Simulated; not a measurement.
The calculation used DFT PBE, scalar-relativistic, plane waves, PAW. All cells share a 420 eV cutoff and Γ-centred k meshes spaced at most about 0.3 Å⁻¹ (about 0.25 or finer for metals, 2π included). No spin polarisation.

All energies are static (0 K, no zero-point motion).

Two forms of Hf₂AlN₃ were relaxed alike.

A.

Space group I4/mmm (No. 139). a = 3.132 Å, b = 3.132 Å, c = 13.340 Å, α = 90.00°, β = 90.00°, γ = 90.00°
| atom | site | symmetry | x | y | z |
| --- | --- | --- | --- | --- | --- |
| Hf | 4e | 4mm | 0.0000 | 0.0000 | 0.3326 |
| Al | 2a | 4/mmm | 0.0000 | 0.0000 | 0.0000 |
| N | 4e | 4mm | 0.5000 | 0.5000 | 0.3487 |
| N | 2b | 4/mmm | 0.5000 | 0.5000 | 0.0000 |

B.

Space group P-3m1 (No. 164). a = 3.109 Å, b = 3.109 Å, c = 7.741 Å, α = 90.00°, β = 90.00°, γ = 120.00°
```json
{"atom": "Hf", "site": "2d", "symmetry": "3m.", "x": "0.3333", "y": "0.6667", "z": "0.6668"}
{"atom": "Al", "site": "1a", "symmetry": "-3m.", "x": "0.0000", "y": "0.0000", "z": "0.0000"}
{"atom": "N", "site": "2d", "symmetry": "3m.", "x": "0.6667", "y": "0.3333", "z": "0.8550"}
{"atom": "N", "site": "1b", "symmetry": "-3m.", "x": "0.0000", "y": "0.0000", "z": "0.5000"}
```

Question: Which would you expect to be lower, and how large is the difference?

Answer: B is lower, by 17 meV/atom. A has Hf and Al ordered on rock salt sites, space group I4/mmm (No. 139), 10.9 Å³/atom and no gap on its mesh; B has Hf and Al ordered on rock salt sites, space group P-3m1 (No. 164), 10.8 Å³/atom and no gap. Counting N atoms around Al and Hf (those within 1.25 times the shortest such distance or 1.15 times the sum of covalent radii; a plus sign parts nearer from farther groups), A has Hf 6, Al 2+4 and B has Hf 6, Al 6. Both come from invented guesses.

The k mesh leaves some 4 meV/atom of noise in the energy of each metallic cell. These runs have no spin–orbit coupling, which can matter for Hf. Cells relaxed within their symmetry can be saddle points.
